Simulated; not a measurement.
Method: DFT PBE, scalar-relativistic, plane waves, PAW. All cells share a 420 eV cutoff and Γ-centred k meshes spaced at most about 0.3 Å⁻¹ (about 0.25 or finer for metals, 2π included). No spin polarisation.

These are static total energies at zero pressure.

Task: Order these relaxed structures of GaSi by energy, lowest first, with the energy over the lowest of them.
A.

Space group Cmcm (No. 63). a = 3.839 Å, b = 10.362 Å, c = 3.568 Å, α = 90.00°, β = 90.00°, γ = 90.00°
```tsv
atom	site	symmetry	x	y	z
Ga	4c	m2m	0.0000	0.1587	0.2500
Si	4c	m2m	0.0000	0.4183	0.2500
```

B.

Space group F-43m (No. 216). a = 5.655 Å, b = 5.655 Å, c = 5.655 Å, α = 90.00°, β = 90.00°, γ = 90.00°
```
atom  site  symmetry       x       y       z
  Ga    4a      -43m  0.0000  0.0000  0.0000
  Si    4c      -43m  0.2500  0.2500  0.2500
```

C.

Space group P4/mmm (No. 123). a = 2.864 Å, b = 2.864 Å, c = 4.108 Å, α = 90.00°, β = 90.00°, γ = 90.00°
| atom | site | symmetry | x | y | z |
| --- | --- | --- | --- | --- | --- |
| Ga | 1a | 4/mmm | 0.0000 | 0.0000 | 0.0000 |
| Si | 1d | 4/mmm | 0.5000 | 0.5000 | 0.5000 |

Result: A (0 meV/atom), B (76 meV/atom), C (119 meV/atom). Forms: A CrB type, Cmcm; B zinc blende type, F-43m; C CuAu (L1_0) type, P4/mmm. Counting Si atoms around Ga (those within 1.25 times the shortest such distance or 1.15 times the sum of covalent radii; a plus sign parts nearer from farther groups; the shortest distance is added where it exceeds 1.18 times the sum of covalent radii): A has Ga 5+2; B has Ga 4; C has Ga 8 from 2.9 Å. A holds Si–Si chains (shortest 2.46 Å) (bonds between like non-metal atoms; other contacts aren't counted). All come from invented guesses. The lowest form computed isn't among them: it has the MnP type, space group Pnma (No. 62), 17.9 Å³/atom and lies 7 meV/atom below the best shown. Even the lowest of the cells shown lies +0.23 eV/atom against the elements.

Cells relaxed within their symmetry can be saddle points. Some types were kept out of the candidates beforehand, so the set may lack a known form.
